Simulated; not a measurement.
SnPbSe$_{2}$: computed properties

Method: DFT PBE, scalar-relativistic, plane waves, PAW.

Cutoff 420 eV; k points 12×12×6 on the computed 4-atom cell (Γ-centred); Gaussian smearing, width 0.10 eV; no spin polarisation.

The structure is relaxed at this level of theory with its symmetry kept, and needn't be the ground state of this composition.

```yaml
crystal:
  lattice:
    - [4.24626, 0.00000, 0.00000]
    - [-2.12313, 3.67737, 0.00000]
    - [0.00000, 0.00000, 7.53698]
  atoms:
    - { symbol: Sn, position: [0.00000, 0.00000, 0.50000] }
    - { symbol: Pb, position: [0.00000, 0.00000, 0.00000] }
    - { symbol: Se, position: [0.33333, 0.66667, 0.25714] }
    - { symbol: Se, position: [0.66667, 0.33333, 0.74286] }
```

Formation energy from the elements' standard states (uncorrected)?

-0.442 eV/atom.

Kohn–Sham band gap?

none (metal).

Density of states at the Fermi level?

0.2 states/eV per cell.

Orbital (Löwdin) character within 0.5 eV of the Fermi level?

Pb 6p 29 %, Sn 5p 27 %, Se 4p 26 %, Se 4s 8 %.

Bader charge by site (e)?

Sn (1 in the cell) 0.88, Pb (1 in the cell) 0.85, Se (2 in the cell) -0.86.

Spin-orbit coupling is left out, which matters for the bands of heavy elements.

The cell was found from a structure generator's guess, not taken from experiment. Löwdin shares on free-atom orbitals overweight diffuse shells.

Wall-clock times with 4 atoms in the input, where recorded: PBE single point, 78 s; PBE cell relaxation, 84 s. They ran on one thread of Arm Neoverse V2. Launch command: `dft run input.yaml --threads 1 --pin off --max-ram 2560MiB --backend cpu --events-out ev --progress --plain --runs-dir out`. The times give a sense of scale, and aren't a controlled comparison. The hosts were shared, and the program was a development build.
